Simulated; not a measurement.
## Al3GaO6: stable or not

It was reached by relaxing an invented guess, and it needn't be the stable form of this composition.

Method: DFT PBE, scalar-relativistic, plane waves, PAW. Plane waves to 420 eV, an 8×8×4 mesh through Γ for the 10-atom cell and 0.02 eV Gaussian smearing; no spin polarisation.

```yaml
crystal:
  lattice:
    - [6.04727, -1.49130, 0.00000]
    - [6.04727, 1.49130, 0.00000]
    - [-1.35390, 0.00000, 5.55737]
  atoms:
    - { symbol: Al, position: [0.65667, 0.65667, 0.31392] }
    - { symbol: Al, position: [0.09203, 0.09203, 0.79711] }
    - { symbol: Al, position: [0.91273, 0.91273, 0.20782] }
    - { symbol: Ga, position: [0.34297, 0.34297, 0.68386] }
    - { symbol: O, position: [0.49476, 0.49476, 0.25759] }
    - { symbol: O, position: [0.51030, 0.51030, 0.74552] }
    - { symbol: O, position: [0.16991, 0.16991, 0.56169] }
    - { symbol: O, position: [0.82422, 0.82422, 0.42287] }
    - { symbol: O, position: [0.83878, 0.83878, 0.90050] }
    - { symbol: O, position: [0.15763, 0.15763, 0.10913] }
```

Formation energies are uncorrected and refer to the elements' standard structures at the same level (O₂ as a molecule).

Question: These tests were run: energy against the elements; random kick, then relaxation without symmetry; phonons at Γ. What do they show?

Answer:

| test | result |
| --- | --- |
| energy against the elements | −2.669 eV/atom |
| random kick, then relaxation without symmetry | returns |
| phonons at Γ | lowest optical mode 153 cm⁻¹ |

It fails none of these tests. Whether a mixture of other phases lies lower isn't tested here. Phonons away from Γ weren't computed.

The kick test ran on a coarse mesh. The run for the phonons used an 8×8×4 k mesh.

Wall times, where recorded: PBE single point (10 atoms), 4.4 s; PBE cell relaxation (2 runs, 10 atoms), 20 to 45 s each; PBE phonon run, 9.6 min. They ran on 4 threads of Arm Neoverse V2. Launch command: `dft run input.yaml --threads 4 --pin off --max-ram 8192MiB --backend cpu --events-out ev --progress --plain --runs-dir out`. The times give a sense of scale, and aren't a controlled comparison. The hosts were shared with other jobs. The program was a development build.
